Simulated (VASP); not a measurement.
# ZnO: convergence, equation of state

ZnO, P6_3mc (no. 186), 4 atoms in the cell. RPBE; PAW potentials Zn, O (PBE set). VASP 6.6.1.

Wanted: equilibrium volume within 0.05 %; bulk modulus within 0.4 %.

What the run is for: equation of state.

Caution: some rows' minima lie outside the volumes run, so their values are extrapolated.

The series start from Plane-wave cutoff (eV): 520; k-point mesh: 8 × 8 × 5; Volumes: 5 from 0.92 to 1.08; Precision mode (PREC): Accurate; Electronic threshold (eV): 1e-6; Aspherical gradient terms in the spheres (LASPH): yes; Start of each volume: each volume from scratch. Each series keeps the choices made before it, and each single choice may use up half of a tolerance. Times cover all steps of a run.

## Plane-wave cutoff (eV)

| Plane-wave cutoff (eV) | Equilibrium volume (Å³/atom) | Bulk modulus (GPa) | Time (s) |
|---|---|---|---|
| 320 | 12.65 | 147.4 | 105 |
| 400 | 12.91 | 107 | 160 |
| 460 | 12.87 | 114 | 128 |
| 520 | 12.87 | 115.4 | 158 |
| 600 | 12.87 | 115.6 | 211 |
| 700 | 12.87 | 115.6 | 236 |
| 840 (reference) | 12.86 | 115.8 | 287 |

Chosen: 700, the loosest value from which every tighter one stays within half of the tolerance.

## k-point mesh

| k-point mesh | Equilibrium volume (Å³/atom) | Bulk modulus (GPa) | Time (s) |
|---|---|---|---|
| 3 × 3 × 2 | 12.88 | 116.8 | 64 |
| 4 × 4 × 3 | 12.87 | 116.2 | 82 |
| 5 × 5 × 3 | 12.86 | 115.9 | 87 |
| 6 × 6 × 4 | 12.86 | 116 | 142 |
| 8 × 8 × 5 | 12.87 | 115.6 | 236 |
| 10 × 10 × 6 | 12.87 | 115.7 | 312 |
| 12 × 12 × 7 (reference) | 12.87 | 115.8 | 410 |

Chosen: 5 × 5 × 3.

## Volumes

| Volumes | Equilibrium volume (Å³/atom) | Bulk modulus (GPa) | Time (s) |
|---|---|---|---|
| 5 from 0.88 to 1.12 | 12.86 | 115.8 | 73 |
| 5 from 0.92 to 1.08 | 12.86 | 115.9 | 87 |
| 7 from 0.91 to 1.09 (reference) | 12.86 | 115.7 | 104 |

Chosen: 5 from 0.88 to 1.12.

## Precision mode (PREC)

| Precision mode (PREC) | Equilibrium volume (Å³/atom) | Bulk modulus (GPa) | Time (s) |
|---|---|---|---|
| SingleN | 12.87 | 121.9 | 42 |
| Normal | 12.86 | 115.7 | 45 |
| Accurate (reference) | 12.86 | 115.8 | 73 |

Chosen: Normal.

## Electronic threshold (eV)

| Electronic threshold (eV) | Equilibrium volume (Å³/atom) | Bulk modulus (GPa) | Time (s) |
|---|---|---|---|
| 0.001 | 12.86 | 115.6 | 35 |
| 0.0001 | 12.86 | 115.7 | 39 |
| 1e-5 | 12.86 | 115.7 | 47 |
| 1e-6 | 12.86 | 115.7 | 45 |
| 1e-7 (reference) | 12.86 | 115.7 | 52 |

Chosen: 0.001.

## Aspherical gradient terms in the spheres (LASPH)

| Aspherical gradient terms in the spheres (LASPH) | Equilibrium volume (Å³/atom) | Bulk modulus (GPa) | Time (s) |
|---|---|---|---|
| no | 12.87 | 115.5 | 36 |
| yes (reference) | 12.86 | 115.6 | 35 |

Chosen: yes; the one before it in the list is off by more than half of the tolerance.

## Start of each volume

| Start of each volume | Equilibrium volume (Å³/atom) | Bulk modulus (GPa) | Time (s) |
|---|---|---|---|
| each volume from scratch | 12.86 | 115.6 | 35 |
| orbitals of the volume before (WAVECAR) | 12.86 | 116.6 | 40 |

Chosen: each volume from scratch; no other choice that stays within half of the tolerance saves 30 % of the time.

## All choices together

| Input | Equilibrium volume (Å³/atom) | Bulk modulus (GPa) |
|---|---|---|
| the program's defaults (naive) | 12.85 | 124.1 |
| chosen settings | 12.86 | 115.6 |
| reference settings throughout | 12.86 | 115.7 |

The tolerance is met.

## The input

INCAR:
```
SYSTEM = ZnO
GGA = RP ; ISMEAR = 0
SIGMA = 0.03 ; LWAVE = .FALSE.
LCHARG = .FALSE. ; ISIF = 2
NSW = 0 ; PREC = Normal
LASPH = .TRUE. ; LREAL = .FALSE.
ALGO = Normal ; EDIFF = 0.001
NELM = 120 ; GGA_COMPAT = .FALSE.
ENCUT = 700 ; EFERMI = MIDGAP
KPAR = 2
```

KPOINTS:
```
Automatic mesh
0
Gamma
  5 5 3
  0 0 0
```

POSCAR.step1:
```
ZnO
1.0
    3.1137597746      0.0000000000      0.0000000000
   -1.5568798873      2.6965950661      0.0000000000
    0.0000000000      0.0000000000      4.9885474945
Zn O
2 2
Direct
    0.6666666667      0.3333333333      0.0000000000
    0.3333333333      0.6666666667      0.5000000000
    0.3333333333      0.6666666667      0.8790100000
    0.6666666667      0.3333333333      0.3790100000
```

POSCAR.step2:
```
ZnO
1.0
    3.1829769797      0.0000000000      0.0000000000
   -1.5914884899      2.7565389241      0.0000000000
    0.0000000000      0.0000000000      5.0994402224
Zn O
2 2
Direct
    0.6666666667      0.3333333333      0.0000000000
    0.3333333333      0.6666666667      0.5000000000
    0.3333333333      0.6666666667      0.8790100000
    0.6666666667      0.3333333333      0.3790100000
```

POSCAR.step3:
```
ZnO
1.0
    3.2493080000      0.0000000000      0.0000000000
   -1.6246540000      2.8139832727      0.0000000000
    0.0000000000      0.0000000000      5.2057090000
Zn O
2 2
Direct
    0.6666666667      0.3333333333      0.0000000000
    0.3333333333      0.6666666667      0.5000000000
    0.3333333333      0.6666666667      0.8790100000
    0.6666666667      0.3333333333      0.3790100000
```

POSCAR.step4:
```
ZnO
1.0
    3.3130361008      0.0000000000      0.0000000000
   -1.6565180504      2.8691734269      0.0000000000
    0.0000000000      0.0000000000      5.3078076462
Zn O
2 2
Direct
    0.6666666667      0.3333333333      0.0000000000
    0.3333333333      0.6666666667      0.5000000000
    0.3333333333      0.6666666667      0.8790100000
    0.6666666667      0.3333333333      0.3790100000
```

POSCAR.step5:
```
ZnO
1.0
    3.3744025250      0.0000000000      0.0000000000
   -1.6872012625      2.9223183092      0.0000000000
    0.0000000000      0.0000000000      5.4061226557
Zn O
2 2
Direct
    0.6666666667      0.3333333333      0.0000000000
    0.3333333333      0.6666666667      0.5000000000
    0.3333333333      0.6666666667      0.8790100000
    0.6666666667      0.3333333333      0.3790100000
```

Commands (each step's output is kept before the next begins):
```
cat potpaw_PBE.64/Zn/POTCAR potpaw_PBE.64/O/POTCAR > POTCAR
cp POSCAR.step1 POSCAR
mpirun -np 2 vasp_std > vasp.out
cp POSCAR.step2 POSCAR
mpirun -np 2 vasp_std > vasp.out
cp POSCAR.step3 POSCAR
mpirun -np 2 vasp_std > vasp.out
cp POSCAR.step4 POSCAR
mpirun -np 2 vasp_std > vasp.out
cp POSCAR.step5 POSCAR
mpirun -np 2 vasp_std > vasp.out
```

Limits: Every volume keeps the cell's shape and the atoms' fractional positions, so the modulus is that of a clamped cell, stiffer than the relaxed one, above all in layered crystals.

The chosen input took VASP 6.6.1 35 s on 2 cores (AMD EPYC 7R43 (Zen 3)), a shared host.

## An input that fails: cutoff far too low, on coarse grids (PREC = Low)

The electronic steps end as usual, but the curve of energy over volume can't be fitted.

Changes against the starting input:
```
(all steps)
- PREC = Accurate
- NELM = 120
- ENCUT = 520
+ PREC = Low
+ NELM = 66
+ ENCUT = 240
```
